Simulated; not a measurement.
ZrS2: stable or not

It was reached by relaxing an invented guess, and it needn't be the stable form of this composition.

The calculation used an electronic-structure code, DFT PBE, scalar-relativistic, plane waves, PAW. Settings of the last relaxation (3-atom cell): 420 eV, 12×12×1 k points, Gaussian smearing of 0.02 eV, no spin polarisation.

This is a two-dimensional sheet: the third axis spans vacuum and isn't periodic.

```xyz
3
Lattice="3.6852 0.0000 0.0000 -1.8426 3.1915 0.0000 0.0000 0.0000 29.4271" Properties=species:S:1:pos:R:3 pbc="T T F"
Zr    0.0000    0.0000    8.4620
S     1.8426    1.0638    7.0139
S     0.0000    2.1277    9.9101
```

Formation energies are uncorrected and refer to the elements' standard structures at the same level.

Problem. These tests were run: energy against the elements; random kick, then relaxation without symmetry; phonons at Γ. What do they show?

Solution.

| test | result |
| --- | --- |
| energy against the elements | −1.564 eV/atom |
| random kick, then relaxation without symmetry | returns |
| phonons at Γ | lowest optical mode 146 cm⁻¹ |

It fails none of these tests. Whether a mixture of other phases lies lower isn't tested here. Phonons away from Γ weren't computed.

The reference form of S is held partly by dispersion forces, which this level lacks. The kick test ran on a coarse mesh. The run for the phonons used a 12×12×1 k mesh.

Wall-clock times, where recorded: PBE single point (3 atoms), 4.2 s; PBE cell relaxation (2 runs, 3 atoms), 26 to 42 s each; PBE phonon run, 3.3 min. They ran on one thread of Arm Neoverse V1. Launch command: `dft run input.yaml --threads 1 --pin off --max-ram 2048MiB --backend cpu --events-out ev --progress --plain --runs-dir out`. Each time covers all that its run computed. The hosts were shared, so the times are rough. The program was a development build.
